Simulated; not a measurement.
Be2Se under compression: one row to predict

It was reached by relaxing an invented guess, and it needn't be the stable form of this composition.

These are results of DFT PBE, scalar-relativistic, plane waves, PAW, not measurements. Settings of the last relaxation (9-atom cell): 420 eV, 10×10×4 k points, Gaussian smearing of 0.10 eV, no spin polarisation.

```xyz
9
Lattice="3.4623 0.0000 0.0000 0.0000 3.4623 0.0000 0.0000 0.0000 11.3165" Properties=species:S:1:pos:R:3 pbc="T T T"
Be    1.7311    0.0000    7.2734
Be    0.0000    0.0000    5.6583
Be    0.0000    1.7311    4.0431
Be    1.7311    1.7311    5.6583
Be    1.7311    0.0000    1.3463
Be    0.0000    1.7311    9.9703
Se    1.7311    1.7311    8.6124
Se    1.7311    1.7311    2.7041
Se    0.0000    0.0000    0.0000
```

The cell was set to several volumes, with shape and atoms relaxed at each where symmetry leaves them free. Pressure is positive in compression, and energies count from the lowest row. No row has a gap on its mesh.

| row | V (Å³/atom) | P (GPa) | ΔE (meV/atom) |
| --- | --- | --- | --- |
| 1 | 13.264 | 11.55 | 59.0 |
| 2 | 13.716 | ? | ? |
| 3 | 14.168 | 4.99 | 13.5 |
| 4 | 14.621 | 2.35 | 3.3 |
| 5 | 15.073 | 0.02 | 0.0 |
| 6 | 15.525 | -1.98 | 2.8 |
| 7 | 15.977 | -3.71 | 11.0 |
| 8 | 16.580 | -5.65 | 28.8 |

Task: Find B = −V·ΔP/ΔV from rows 4 and 6 and from rows 1 and 3, and from the two its slope B′ and its value B0 at zero pressure.

Result: Rows 4 and 6 give −(14.621 + 15.525)/2 × (-1.98 − (2.35))/(15.525 − 14.621) = 72.2 GPa at a mean pressure of 0.19 GPa. Rows 1 and 3 give −(13.264 + 14.168)/2 × (4.99 − (11.55))/(14.168 − 13.264) = 99.5 GPa at a mean pressure of 8.27 GPa. So B′ = (99.5 − 72.2)/(8.27 − (0.19)) = 3.38 and B0 = 72.2 − 3.38 × (0.19) = 71.6 GPa. A third-order Birch–Murnaghan fit to all the energies gives B0 = 71.4 GPa and B′ = 3.5.

Task: Estimate the pressure and energy of row 2.

Result: From row 5, V0 = 15.073 × (1 + (0.02)/71.6) = 15.077 Å³/atom. Murnaghan's form P = (B0/B′)·[(V0/V)^B′ − 1] gives (71.6/3.38) × [(15.077/13.716)^3.38 − 1] = 7.98 GPa; the computed pressure is 8.04 GPa, so the estimate is off by -0.06 GPa. The work of compression from row 3, with the mean of the two pressures, gives ΔE = 13.5 + (7.98 + 4.99)/2 × (14.168 − 13.716)/160.2 × 1000 = 31.8 meV/atom (1 eV/Å³ = 160.2 GPa); the computed value is 31.7 meV/atom.

All volumes keep the k mesh of the relaxed cell. A later test with randomly moved atoms came back to the same energy, though modes that don't fit the test's cell weren't probed.

The smooth stiffening on compression fits a single structure deforming continuously, with no sign of a transition in the sampled range. The coordinates show zinc-blende-like Be–Se layers alternating with slabs in which beryllium binds to beryllium. Selenium can't accept all the valence electrons beryllium supplies, so the surplus probably occupies Be–Be bonding states in these slabs, consistent with the absence of a gap. Compression raises the electrons' kinetic energy and the short-range repulsion, so resistance grows as the volume falls. The bulk modulus is nonetheless well below that of elemental beryllium, which suggests that the metal-like slabs don't impart the stiffness of the bulk metal.

Row 2 lies between the rows used to obtain the slope, so its close agreement tests interpolation rather than prediction at higher pressure. The energy estimate also gains from a partial cancellation: the pressure is slightly low, while averaging the end pressures overestimates the work along a convex curve. The volume data alone don't show whether the Be–Se layers or the beryllium slabs take up most of the compression.

Wall-clock times with 9 atoms in the input, where recorded: PBE cell relaxation (2 runs), 37 s to 1.8 min each; PBE fixed-volume relaxation (7 runs), 1.8 to 2.2 min each. They ran on one thread of Arm Neoverse V2. Launch command: `dft run input.yaml --threads 1 --pin off --max-ram 2560MiB --backend cpu --events-out ev --progress --plain --runs-dir out`. This isn't a like-for-like benchmark. The hosts were shared with other jobs. The program was a development build.
